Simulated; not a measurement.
**SnO2 under strain — ¹⁷O NMR of the central transition**

Cell: a measured structure from the Crystallography Open Database (COD), relaxed with PBE at fixed cell and then changed (z stretched by 1 %, ions relaxed).

```
CELL_PARAMETERS angstrom
4.73800 0.00000 0.00000
0.00000 4.73800 0.00000
0.00000 0.00000 3.21836
ATOMIC_POSITIONS crystal
Sn 0.00000 0.00000 0.00000
Sn 0.50000 0.50000 0.50000
O 0.30574 0.30574 0.00000
O 0.19426 0.80574 0.50000
O 0.69426 0.69426 0.00000
O 0.80574 0.19426 0.50000
```

Sites (sets of like atoms) are named by element and the number of their first atom in this list.

Computed with an electronic-structure code: DFT, PBE, plane waves and PAW, scalar-relativistic, 420 eV cutoff, Γ-centred 7×7×9 k-points, Fermi–Dirac smearing 0.02 eV.

¹⁷O has I = 5/2 and Q = -25.58 mb (Pyykkö 2018); at 16.4 T its Larmor frequency is ν₀ = 94.7 MHz. Only the quadrupole interaction is simulated: positions count from each site's isotropic chemical shift, and J coupling is left out, as are shift anisotropy and dipolar coupling, which fast spinning averages.

**Question.** What does the ¹⁷O spectrum (fast magic-angle spinning) show for each site?

**Answer.** 

```csv
site,first shell,C_Q (MHz),η,P_Q (MHz),δ_QIS (ppm),breadth (kHz)
O,3 Sn at 2.05–2.07 Å,6.62,0.13,6.64,-29.5,6.22
```

δ_QIS = −(ν_Q²/30ν₀²)[I(I+1) − 3/4](1 + η²/3) × 10⁶ ppm with ν_Q = 3|C_Q|/[2I(2I−1)]; it falls as 1/B₀² in ppm, and the breadth as 1/B₀ in kHz.

At O V_zz stands upright on the plane through its three neighbours (within 1°).

Without spin–orbit coupling (the program notes it for Sn) the gradients can shift by some per cent, and by up to a factor of two, as the program warns. At this changed cell the PBE pressure is 8 GPa.

Cost: the run behind this (6 atoms in its input) took 10 s on one thread of Intel Xeon 6975P-C (Granite Rapids), with a peak memory of 0.46 GiB. Command: `dft run input.yaml --threads 1 --pin off --max-ram 3072MiB --backend cpu --events-out ev --progress --plain --runs-dir out`. The host was shared, so the time is rough. The program was a development build.
